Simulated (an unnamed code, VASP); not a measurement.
**Two plane-wave programs on Ga**

INCAR

```
ALGO     = Normal         # electronic algorithm
EDIFF    = 1E-6           # SCF threshold, eV
EDIFFG   = -0.005         # ionic threshold
ENCUT    = 600            # plane-wave cutoff, eV
GGA      = PE             # functional
IBRION   = 2              # ionic algorithm
ISIF     = 3              # what is computed and relaxed
ISMEAR   = -1             # smearing method
LASPH    = True           # aspherical terms in the spheres
LCHARG   = False          # write CHGCAR
LREAL    = False          # projectors in reciprocal space
LWAVE    = False          # write WAVECAR
NELM     = 80             # most SCF steps
NSW      = 100            # ionic steps
PREC     = Accurate       # precision mode
SIGMA    = 0.08           # smearing width, eV
```

The input KPOINTS:

```
k-points
0
Gamma
  16 16 16
```

Contents of POSCAR:

```
Ga
1.0
    2.5674517560      0.0000000000      0.0000000000
    0.0000000000      2.5674517560      0.0000000000
    0.0000000000      0.0000000000      2.5674517560
Ga
1
Direct
    0.0000000000      0.0000000000      0.0000000000
```

Input for the unnamed code:

```yaml
crystal:
  lattice:
    - [2.567451756, 0.0, 0.0]
    - [0.0, 2.567451756, 0.0]
    - [0.0, 0.0, 2.567451756]
  atoms:
    - { symbol: Ga, position: [0.0, 0.0, 0.0] }
kpoints:
  mp_grid: { grid: [16, 16, 16] }
scf:
  occupations: { method: fermi_dirac, width: 0.08 }
hamiltonian:
  xc: pbe
  pseudopotentials: { kind: paw }
output:
  forces: true
  stress: true
relax:
  f_tol: 0.005
  max_steps: 80
  cell: {}
```

Alike in both runs: task relaxation of cell and atoms; functional PBE; k mesh 16 × 16 × 16; occupations fermi-dirac, width 0.08 eV; no spin polarisation.

|  | VASP | unnamed code |
| --- | --- | --- |
| version | VASP 6.6.1 | unnamed code |
| potentials or method | VASP PAW PBE potentials, release 64 (Ga_d) | PAW with the unnamed code's default frozen-core files, scalar-relativistic |
| plane-wave cutoff (eV) | 600 | 420 |
| valence electrons in the cell | 13 | 13 |

|  | VASP | unnamed code | unnamed code less VASP |
| --- | --- | --- | --- |
| relaxed volume (Å³/atom) | 20.11 | 20.06 | -0.049 |
| relaxed cell length with the largest relative difference (Å) | 2.720 | 2.717 | -0.0022 |
| energy change over the relaxation (meV/atom) | -106 | -103 | +2.6 |

Caveats: the volume moved by over 15 % (VASP).
